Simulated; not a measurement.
# 3-layer 2H-MoSSe (2H stacking) in a perpendicular field, part 2 of 4

Wanted: the out-of-plane response of the 3-layer 2H-MoSSe (2H stacking). A positive field points along +c.

Plane-wave DFT, PBEsol-D3(BJ), built-in PAW (the session's first sound run).

So far. Step 2 (Relaxation): The lattice constant a goes from 3.250 to 3.170 Å.

## (3) Atoms held, field 0

A sawtooth potential applies the field, turning back in the middle of the vacuum. With the dipole correction the typed value is the field outside the slab. The induced dipole is small, so the SCF threshold is tight.

The cell differs from the one that the last finished run ended in (c 56.358 → 33.268 Å).

input.yaml

```yaml
crystal:
  lattice:
    - [3.1697708501, 0.0, 0.0]
    - [-1.584885425, 2.7451020803, 0.0]
    - [0.0, 0.0, 33.2675116389]
  atoms:
    - { symbol: Se, position: [0.3333333333, 0.6666666667, 0.2705342106] }
    - { symbol: Mo, position: [0.0, 0.0, 0.3217793083] }
    - { symbol: S, position: [0.3333333333, 0.6666666667, 0.3678262269] }
    - { symbol: Se, position: [0.0, 0.0, 0.4514488106] }
    - { symbol: Mo, position: [0.3333333333, 0.6666666667, 0.5026498843] }
    - { symbol: S, position: [0.0, 0.0, 0.5486393035] }
    - { symbol: Se, position: [0.3333333333, 0.6666666667, 0.6321608205] }
    - { symbol: Mo, position: [0.0, 0.0, 0.6834224732] }
    - { symbol: S, position: [0.3333333333, 0.6666666667, 0.7294657894] }
kpoints:
  mp_grid: { grid: [18, 18, 1] }
  band_path:
    path: [[0, 0, 0], [0.5, 0, 0], [0.33333333, 0.33333333, 0], [0, 0, 0]]
    npoints: 16
hamiltonian:
  xc: pbesol
  dispersion: d3bj
scf:
  occupations: { method: fermi_dirac, width: 0.05 }
  convergence: { dr2_threshold: 1.0e-10 }
efield:
  axis: 3
  dipole_correction: true
  ramp_position: 0.97
  ramp_width: 0.06
  amplitude: 0
output:
  dos: { projected: true, e_range: [-6, 5] }
  bader: true
  write_potential: true
  write_density: true
  volumetric_format: npy
  elf: true
```

Command:

```console
$ dft run input.yaml --threads 8 --pin off --max-ram 12288MiB --backend cpu --events-out ev --progress --plain --runs-dir out
```

Numbers of over 12 decimals in the logs are rounded to 6 here.

Output:

```text
[...]
Crystal: 9 atoms, lattice volume = 289.472 Å³
Basis set: ecut = 420 eV, 5667 PW (Γ)
Bands: 65, of which v1, the nominal top of the filled ones, is band 54 counted from 1 (53 counted from 0)
Symmetry: 6 space group operations
[...]
k-points: 37 of 324 (time reversal used)
[...]
SCF iter   1: F=—  HF=-33630.522008 eV  |F-HF|=—  |Δ(HF+E_count)|=         —  Δρ=5.95e-3  dr2=4.06e-1  ethr=1.77e-3  p=-0.093 e·Å  D=-5.81e-2 V/Å  ΔV_dip=1.93 eV  dr2_dipole=3.38e-2  V_vac-E_F(+/−)=5.50/3.57 eV  ⟨swp⟩=8.9  Hψ=10398  notcnv=0  defer=8
efield: sawtooth ramp at fractional position 0.9700 (set: `efield.ramp_position`, or a place that a band, a saddle search or an elastic batch's reference lends), width 0.0600; the density the first Hamiltonian is built on has a dipole p = -0.093 e·Å; the dipole correction subtracts the counter field D = -5.81e-2 V/Å, which shifts the + side's vacuum level by +1.93 eV against the − side's; the planar-averaged density in the ramp window peaks in size at 3.9e-5 e/Å³
[...]
SCF iter   2: F=—  HF=-33631.173338 eV  |F-HF|=—  |Δ(HF+E_count)|=   6.51e-1  Δρ=1.54e-2  dr2=6.96e0  ethr=3.76e-4  p=-0.026 e·Å  D=-1.64e-2 V/Å  ΔV_dip=0.55 eV  dr2_dipole=7.05e-1  V_vac-E_F(+/−)=5.81/5.26 eV  ⟨swp⟩=4.2  Hψ=5388  notcnv=0  defer=99  recentre
[...]
SCF iter  18: F=-33630.492827 eV  HF=-33630.492827 eV  |F-HF|=0.00e0  |Δ(HF+E_count)|=    0.00e0  Δρ=5.82e-8  dr2=1.24e-11  ethr=1.00e-12  p=-0.089 e·Å  D=-5.54e-2 V/Å  ΔV_dip=1.84 eV  dr2_dipole=4.01e-13  V_vac-E_F(+/−)=5.66/3.82 eV  ⟨swp⟩=1.6  Hψ=5172  notcnv=0
SCF 1 converged in 18 iterations: F = -33630.492827 eV  dr2 = 1.24e-11
[...]
NSCF: frozen V_eff on 49 k-points
efield: sawtooth ramp at fractional position 0.9700 (kept from the solve that this one continues, or follows in the run), width 0.0600; the density the first Hamiltonian is built on has a dipole p = -0.089 e·Å; the dipole correction subtracts the counter field D = -5.54e-2 V/Å, which shifts the + side's vacuum level by +1.84 eV against the − side's; the planar-averaged density in the ramp window peaks in size at 1.1e-5 e/Å³
WARN: The output density's exchange-correlation potential varies sharply where the density is thin. Do not read a vacuum level from v_tot or v_xc, or from such a field of the output density. On a cell that repeats whose density bears no net charge and no dipole along the vacuum's axis use v_es (v_loc + v_h of the components); under efield.dipole_correction with no amplitude use v_es + v_field, which holds any externa [...]
SCF converged after 18 iterations
Free energy (F): -33630.492827 eV
[...]
Internal energy: -33630.491294 eV  (E = F + TS)
E sigma→0 (E₀):  -33630.492061 eV
Entropy (-TS):   -0.001533 eV (-0.170 meV/atom)
Fermi energy:    5.139602 eV
Dipole field:    D = -0.055389 V/Å  (p = -0.088608 e·Å, saw-weighted, corrected)
Work function:   Φ+ = 5.6603 eV   Φ− = 3.8177 eV
Levels:          The Fermi level and band energies are counted from a zero that moves with the ramp; work functions are not
[...]
--- Band table (eV; the first three rows and the last of 37) ---
  k-point 0: bands = [... 50 lower, 3.6813, 4.1653, 4.4920, 5.0758, 6.6450, 6.6450, 7.0605, 7.0605, ... 7 higher]
  k-point 1: bands = [... 50 lower, 3.6168, 4.2162, 4.4549, 4.9986, 6.5818, 6.6901, 6.8520, 7.0226, ... 7 higher]
  k-point 2: bands = [... 50 lower, 3.5291, 4.1102, 4.3867, 4.7634, 6.3336, 6.5380, 6.6643, 6.9723, ... 7 higher]
  k-point 36: bands = [... 50 lower, 2.6338, 3.6473, 4.1679, 4.7586, 5.4884, 6.0245, 6.1936, 6.5998, ... 7 higher]
--- Bader charges: 9 sites ---
  site symbol  charge [e]  shift [e]
     0     Se     -0.4515     0.0005
     1     Mo      1.0514     0.0017
     2      S     -0.6176     0.0012
     3     Se     -0.4292     0.0005
     4     Mo      1.0460     0.0017
     5      S     -0.6158     0.0012
     6     Se     -0.4313     0.0005
     7     Mo      1.0519     0.0017
     8      S     -0.6040     0.0012
  estimated error of the sums over rays = 5.2e-4 e
```

The job ended after 28 s (8 threads of Arm Neoverse V2, shared host; peak memory 1.6 GiB).

This step gave:

| Item | Value |
| --- | --- |
| energy at zero smearing | -33630.4921 eV |
| dipole along the normal | -0.08861 e·Å |
| gap along the path | 0.2205 eV |
| smallest direct gap along the path | 0.7298 eV |
| step between the vacuum levels | 1.843 eV |
| ionisation energy, upper face | 5.724 eV |
| electron affinity, upper face | 5.504 eV |
| ionisation energy, lower face | 3.881 eV |
| gap, the smaller of path and mesh | 0.2205 eV |

Running mean over a fixed 2.5 Å (it still follows the layers) of the planar mean; the ramp of the sawtooth is left out. The electron's electrostatic potential energy less the Fermi level by z:

```
z (Å)  electron's electrostatic potential energy less the Fermi level (eV)
  3.5                                                                 3.82
  4.0                                                                 3.82
  4.5                                                                 3.82
  5.0                                                                 3.82
  5.5                                                                 3.81
  6.0                                                                 3.78
  6.5                                                                 3.64
  7.0                                                                 2.95
  7.5                                                                 1.19
  8.0                                                               -0.911
  8.5                                                                -3.04
  9.0                                                                -5.55
  9.5                                                                -9.24
 10.0                                                                -11.6
 10.5                                                                -12.0
 11.0                                                                -12.4
 11.5                                                                -12.1
 12.0                                                                -8.68
 12.5                                                                -4.78
 13.0                                                                -2.74
 13.5                                                                -1.80
 14.0                                                                -1.52
 14.5                                                                -2.64
 15.0                                                                -4.95
 15.5                                                                -8.60
 16.0                                                                -11.0
 16.5                                                                -11.5
 17.0                                                                -11.9
 17.5                                                                -11.6
 18.0                                                                -8.28
 18.5                                                                -4.33
 19.0                                                                -2.26
 19.5                                                                -1.29
 20.0                                                               -0.968
 20.5                                                                -2.05
 21.0                                                                -4.28
 21.5                                                                -7.93
 22.0                                                                -10.4
 22.5                                                                -10.9
 23.0                                                                -11.3
 23.5                                                                -11.1
 24.0                                                                -7.78
 24.5                                                                -3.67
 25.0                                                               -0.944
 25.5                                                                 1.76
 26.0                                                                 4.23
 26.5                                                                 5.36
 27.0                                                                 5.60
 27.5                                                                 5.65
 28.0                                                                 5.66
 28.5                                                                 5.66
 29.0                                                                 5.66
 29.5                                                                 5.66
 30.0                                                                 5.66
```

The density of states has structure finer than the step of the table below, so its rows give means over 0.2 eV, whole bins alone (the curve runs from -6 to 2.13 eV). Peaks (eV: height): -5.45: 12.7, -4.29: 11.3, -3.35: 11.4, -2.03: 12.6, -1.53: 13.9, 1.75: 13.4, 2.11: 15.7.

Table of density of states by energy, zero at the Fermi level of the run, which the smearing sets inside the gap; means over each step:

energy (eV), density of states (states/eV a cell) and a bar:
```
     -5.8        4.6 ###############
     -5.6        7.4 ########################
     -5.4        8.6 ###########################
     -5.2        4.8 ###############
     -5.0        6.7 #####################
     -4.8        6.1 ###################
     -4.6        6.4 ####################
     -4.4        6.6 #####################
     -4.2        8.2 ##########################
     -4.0        8.2 ##########################
     -3.8        6.6 #####################
     -3.6        7.3 #######################
     -3.4        8.7 ###########################
     -3.2        7.8 #########################
     -3.0        7.3 #######################
     -2.8        7.0 ######################
     -2.6        8.3 ##########################
     -2.4        7.1 ######################
     -2.2        7.2 #######################
     -2.0        8.6 ###########################
     -1.8        7.1 #######################
     -1.6        7.4 ########################
     -1.4        4.5 ##############
     -1.2        3.6 ###########
     -1.0        4.9 ###############
     -0.8        3.6 ###########
     -0.6        2.1 #######
     -0.4        0.7 ##
     -0.2        0.3 #
      0.0        0.0 
      0.2        1.0 ###
      0.4        2.7 #########
      0.6        3.1 ##########
      0.8        4.0 #############
      1.0        7.3 #######################
      1.2        7.4 ########################
      1.4        7.4 #######################
      1.6        8.1 ##########################
      1.8        9.5 ##############################
      2.0        8.3 ##########################
```

Projected DOS per atom over height of the atomic layer and energy from the Fermi level. Layers: Se Mo S Se Mo S Se Mo S from below.

Ten even steps from '_' (0.00 states/eV) to '@' (2.83 states/eV), each cell a mean:
```
..--..::++::..##..
..==::::@@::..==__
::@@::..**..__..__
::%%....--________
::**..____________
__..______________
__________________
____________..==..
________..__::++--
______..++::..::..
..==....--..----::
..++::----::==----
::--..====::::::::
----::--::--..::::
==----..--::::----
::::::..--::::----
..--::::----::----
::----::--::::::--
::--::::::--......
--::::::::::......
------......::--==
............--::..
```
Columns: height of the atomic layer (Å) from 9 to 24.3 (not evenly spaced); rows upwards: energy from the Fermi level (eV) from -5.96 to 2.14.

The electronic bands at the labelled points (eV, zero at the Fermi level of the run, which the smearing sets inside the gap):

```
  point  band 51  band 52  band 53  band 54  band 55  band 56  band 57  band 58
      Γ    -1.46    -0.97    -0.65    -0.06     1.51     1.51     1.92     1.92
halfway    -1.88    -1.69    -1.55    -1.11     0.48     1.00     1.11     1.53
      M    -1.66    -1.57    -1.05    -0.95     0.88     1.22     1.42     1.82
halfway    -2.30    -1.72    -1.19    -0.59     0.73     1.25     1.56     1.64
      K    -2.51    -1.49    -0.97    -0.38     0.35     0.88     1.05     1.46
halfway    -2.08    -1.55    -1.53    -0.96     0.17     0.74     1.00     1.22
      Γ    -1.46    -0.97    -0.65    -0.06     1.51     1.51     1.92     1.92
```

Electrostatic potential energy in the ca plane at fractional y = 0.667, with atoms of Se and S and Mo within 0.2 Å of it. With pseudopotentials it is smooth inside the atoms' cores, unlike the true potential.

Ten even steps from '0' (-42 eV) to '9' (10 eV), each cell a mean:
```
99999999999999999876568899999987678888887789
99999999999999999876568899999987678888887789
99999999999999877887778888999998788766788889
99999999999997555588887423699999987300278999
99999999999986676578985121389999985000048999
99999999999985677568985122389999985000048999
99999999999997555578887322699999987200268999
99999999999998766887778877899998888755788899
```
Columns run along c (16.0 Å, from fractional 0.10 to 0.59 of the cell; values clipped at the 3rd and 97th percentile), rows up along a (3.2 Å). Atoms in or near the plane, at fractional coordinates: Se at (0.27, 0.33), S at (0.37, 0.33), Mo at (0.50, 0.33).

ELF in the ca plane at fractional y = 0.667, with atoms of Se and S and Mo within 0.2 Å of it. It is the smooth field of the valence electrons, not physical close to the nuclei.

Ten even steps from '0' (0.00) to '9' (0.90), each cell a mean:
```
00000000000012334212421233101477776422468886
00000000000001233212421222101578776432468887
00000000001356777632224677620256764222247764
00000000014789877863237889972023442477523431
00000000136899733763247525994001223766742210
00000000136999723663257514994001223765742110
00000000024799877763247878982013432577533421
00000000001367777642224788731256664233246764
```
Columns run along c (16.0 Å, from fractional 0.10 to 0.59 of the cell), rows up along a (3.2 Å). Atoms in or near the plane, at fractional coordinates: Se at (0.27, 0.33), S at (0.37, 0.33), Mo at (0.50, 0.33).

Valence density in the ca plane at fractional y = 0.667, with atoms of Se and S and Mo within 0.2 Å of it. It is the smooth field of the valence electrons, not physical close to the nuclei.

Ten steps, logarithmic in the rise over the least value, from '0' (0 e/Å³) to '9' (25 e/Å³), each cell a mean:
```
00000000000000000001111232211100001222211111
00000000000000000001111232211100001222211111
00000000000000000012222222222211001122222222
00000000000000000134532111233332100111235553
00000000000000001258963111232232100011246764
00000000000000001259973111232232100001256764
00000000000000000135642111233332100011235653
00000000000000000112222222222211001122222322
```
Columns run along c (16.0 Å, from fractional 0.06 to 0.54 of the cell), rows up along a (3.2 Å). Atoms in or near the plane, at fractional coordinates: Se at (0.27, 0.33), S at (0.37, 0.33), Mo at (0.50, 0.33).

The gap is 0.22 eV, with the valence edge 5.72 eV and the conduction edge 5.50 eV under the upper vacuum level.

## (4) Atoms held, field 0.1 V/Å

Edit input.yaml of step 3 so:

```diff
@@ -31,6 +31,4 @@
   ramp_width: 0.06
-  amplitude: 0
+  amplitude: 0.1
 output:
-  dos: { projected: true, e_range: [-6, 5] }
-  bader: true
   write_potential: true
@@ -38,2 +36 @@
   volumetric_format: npy
-  elf: true
```

Output:

```text
[...]
Crystal: 9 atoms, lattice volume = 289.472 Å³
Basis set: ecut = 420 eV, 5667 PW (Γ)
Bands: 65, of which v1, the nominal top of the filled ones, is band 54 counted from 1 (53 counted from 0)
Symmetry: 6 space group operations
[...]
k-points: 37 of 324 (time reversal used)
[...]
k-point 0: bands = [... 50 lower, 3.7146, 4.1701, 4.4932, 5.0934, 6.6062, 6.6062, 7.0159, 7.0159, ... 7 higher]
  k-point 1: bands = [... 50 lower, 3.6444, 4.2147, 4.4651, 5.0170, 6.5421, 6.6520, 6.8061, 6.9771, ... 7 higher]
  k-point 2: bands = [... 50 lower, 3.5463, 4.0901, 4.4137, 4.7866, 6.2852, 6.5003, 6.6258, 6.9629, ... 7 higher]
  k-point 36: bands = [... 50 lower, 2.6674, 3.6061, 4.1603, 4.7911, 5.4471, 6.0171, 6.1615, 6.6330, ... 7 higher]
[key lines of the parts left out:]
SCF converged after 20 iterations
Free energy (F): -33630.487974 eV
Fermi energy:    5.127384 eV
Dipole field:    D = -0.005204 V/Å  (p = -0.008325 e·Å, saw-weighted, corrected)
```

Wall time 23 s (8 threads); peak memory 1.4 GiB; 2.9 min of CPU time.

The dipole is -0.00832 e·Å, 0.0803 e·Å from its value without field, and the gap 0.165 eV.

## (5) Atoms held, field -0.1 V/Å

Edit input.yaml of step 4 so:

```diff
@@ -31,3 +31,3 @@
   ramp_width: 0.06
-  amplitude: 0.1
+  amplitude: -0.1
 output:
```

Output:

```text
[...]
Crystal: 9 atoms, lattice volume = 289.472 Å³
Basis set: ecut = 420 eV, 5667 PW (Γ)
Bands: 65, of which v1, the nominal top of the filled ones, is band 54 counted from 1 (53 counted from 0)
Symmetry: 6 space group operations
[...]
k-points: 37 of 324 (time reversal used)
[...]
k-point 0: bands = [... 50 lower, 3.6395, 4.1532, 4.4950, 5.0539, 6.6909, 6.6909, 7.1121, 7.1121, ... 7 higher]
  k-point 1: bands = [... 50 lower, 3.5830, 4.2093, 4.4495, 4.9756, 6.6284, 6.7350, 6.9054, 7.0758, ... 7 higher]
  k-point 2: bands = [... 50 lower, 3.5059, 4.1322, 4.3538, 4.7356, 6.3894, 6.5823, 6.7095, 6.9810, ... 7 higher]
  k-point 36: bands = [... 50 lower, 2.5928, 3.6958, 4.1743, 4.7180, 5.5374, 6.0305, 6.2290, 6.5580, ... 7 higher]
[key lines of the parts left out:]
SCF converged after 20 iterations
Free energy (F): -33630.505666 eV
Fermi energy:    5.151447 eV
Dipole field:    D = -0.105043 V/Å  (p = -0.168039 e·Å, saw-weighted, corrected)
```

Wall time 22 s (8 threads); peak memory 1.4 GiB.

The dipole is -0.168 e·Å, -0.0794 e·Å from its value without field, and the gap 0.285 eV.

## (6) Atoms held, field 0.5 V/Å

Edit input.yaml of step 5 so:

```diff
@@ -31,3 +31,3 @@
   ramp_width: 0.06
-  amplitude: -0.1
+  amplitude: 0.5
 output:
```

Output:

```text
[...]
Crystal: 9 atoms, lattice volume = 289.472 Å³
Basis set: ecut = 420 eV, 5667 PW (Γ)
Bands: 65, of which v1, the nominal top of the filled ones, is band 54 counted from 1 (53 counted from 0)
Symmetry: 6 space group operations
[...]
k-points: 37 of 324 (time reversal used)
[...]
k-point 0: bands = [... 50 lower, 3.7828, 4.1548, 4.5060, 5.1271, 6.5004, 6.5004, 6.8911, 6.8911, ... 7 higher]
  k-point 1: bands = [... 50 lower, 3.7121, 4.1812, 4.5031, 5.0535, 6.4329, 6.5484, 6.6659, 6.8500, ... 7 higher]
  k-point 2: bands = [... 50 lower, 3.5708, 4.0281, 4.4707, 4.8399, 6.1404, 6.3963, 6.5196, 6.8889, ... 7 higher]
  k-point 36: bands = [... 50 lower, 2.7454, 3.4937, 4.1229, 4.8584, 5.3353, 5.9795, 6.0632, 6.6998, ... 7 higher]
[key lines of the parts left out:]
SCF converged after 24 iterations
Free energy (F): -33630.549906 eV
Fermi energy:    5.075781 eV
Dipole field:    D = 0.199653 V/Å  (p = 0.319390 e·Å, saw-weighted, corrected)
```

Run time: 24 s. Hardware: 8 threads; peak memory 1.4 GiB; 3.2 min of CPU time.

The dipole is 0.319 e·Å, 0.408 e·Å from its value without field.

(Continued in part 3 of 4.)

[Logs are printed without paths, hosts, clocks, repeated set-up lines and the standing remarks that a program may print on its own settings, such as how far it seeks lower states.]

[Hosts, paths, dates, database ids (printed as entryN), source tags and the programs' standing remarks are cut or masked in the printed files.]

[Maps of the electrostatic potential energy from the program leave out the sawtooth potential of an applied field or a dipole correction, so their vacuum need not be flat; planar profiles and work functions include it.]

[The density of states shown here was stored with 400 of the rows of the run's finer table, so its peaks can read low, often by over a quarter, or be missed, and its means over a window can be off by a tenth or more.]
